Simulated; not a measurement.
Space group P-4m2 (No. 115). a = 4.204 Å, b = 4.204 Å, c = 13.690 Å, α = 90.00°, β = 90.00°, γ = 90.00°
| atom | site | symmetry | x | y | z |
| --- | --- | --- | --- | --- | --- |
| Al | 2g | 2mm. | 0.5000 | 0.0000 | 0.9063 |
| In | 2g | 2mm. | 0.0000 | 0.5000 | 0.6482 |
| In | 1d | -4m2 | 0.0000 | 0.0000 | 0.5000 |
| Sb | 2f | 2mm. | 0.5000 | 0.5000 | 0.7879 |
| P | 1a | -4m2 | 0.0000 | 0.0000 | 0.0000 |

Equation of state of this Al₂In₃Sb₂P structure (not necessarily the ground state), with shape and atoms relaxed at each volume where symmetry leaves them free. It has no gap at any of these volumes. Theory: DFT PBE, scalar-relativistic, plane waves, PAW.

Cutoff 420 eV; k points 8×8×4 on the computed 8-atom cell (Γ-centred); Gaussian smearing, width 0.10 eV; no spin polarisation.

| V (Å³/atom) | E − E(largest V) (meV/atom) | P (GPa) |
| --- | --- | --- |
| 26.616 | 37.67 | 6.88 |
| 27.523 | 5.15 | 4.70 |
| 28.430 | -15.96 | 2.85 |
| 29.338 | -27.48 | 1.30 |
| 30.245 | -30.94 | -0.01 |
| 31.153 | -27.66 | -1.10 |
| 32.060 | -18.77 | -2.00 |
| 33.270 | 0.00 | -2.94 |

Fit a third-order Birch–Murnaghan equation, E = E0 + (9V0B0/16)·[(x − 1)³B0' + (x − 1)²(6 − 4x)] with x = (V0/V)^(2/3), to E(V).

V0 = 30.23 Å³/atom, B0 = 39 GPa, B0' = 5.0.

Spin-orbit coupling is left out, which matters for the bands of heavy elements.

The cell was found from a proposed guess, not taken from experiment.

Of two of the runs behind this (PBE cell relaxation; inputs of 8 atoms), the shorter took 53 s of wall time and the longer 2.8 min, on one thread of Intel Xeon Platinum 8488C (Sapphire Rapids). Launch command: `dft run input.yaml --threads 1 --pin off --max-ram 2560MiB --backend cpu --events-out ev --progress --plain --runs-dir out`. The hosts were shared, and the program was a development build.
